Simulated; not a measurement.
# Fe, fcc: geometry optimisation

Method: DFT, r2SCAN, plane waves (500 eV) with PAW, scalar-relativistic. (PAW data from PBE, frozen cores regenerated.)

k-point mesh 12×12×9, Fermi-Dirac smearing 0.05 eV, starting moments 2.50, -2.50 μB. Cell and atoms relax.

Starting structure:

```yaml
crystal:
  lattice:
    - [2.5537611755, 0.0, 0.0]
    - [0.0, 2.5537611755, 0.0]
    - [0.0, 0.0, 3.6115636895]
  atoms:
    - { symbol: Fe, position: [0.0, 0.0, 0.0], spin: 2.5 }
    - { symbol: Fe, position: [0.5, 0.5, 0.5], spin: -2.5 }
hamiltonian:
  xc: r2scan
  pseudopotentials:
    kind: paw
    paw:
      Fe: "pseudopotentials/Fe.paw"
basis:
  ecutwfc: 500
  fft_grid_basis: typed
kpoints:
  mp_grid: { grid: [12, 12, 9], shift: [0, 0, 0] }
magnetization:
  spin_polarized: true
scf:
  occupations: { method: fermi_dirac, width: 0.05 }
relax:
  max_steps: 60
  f_tol: 0.01
  cell: {}
```

Q: What cell does the relaxation end in?

A: I4/mmm (spin ignored) with a = 2.405 Å, c = 3.912 Å (c/a = 1.627); 11.31 Å³ per atom against 11.78 at the start (-3.9 %).

The cell has left the fcc structure type; it ends in I4/mmm.

Q: How much energy does the relaxation gain?

A: 63.8 meV per atom.

Q: Which magnetic state does it end in?

A: antiferromagnetic, largest moment 2.35 μB in the atomic sphere; moments 2.35, -2.35 μB.

Cost: the r2SCAN relaxation behind this (2 atoms in its input) took 4.9 min of wall time on one thread of Intel Xeon Platinum 8259CL (Skylake/Cascade Lake). Command: `dft run input.yaml --threads 1 --pin off --max-ram 3584MiB --backend cpu --events-out ev --progress --plain --runs-dir out`. The host was shared, and the program was a development build.
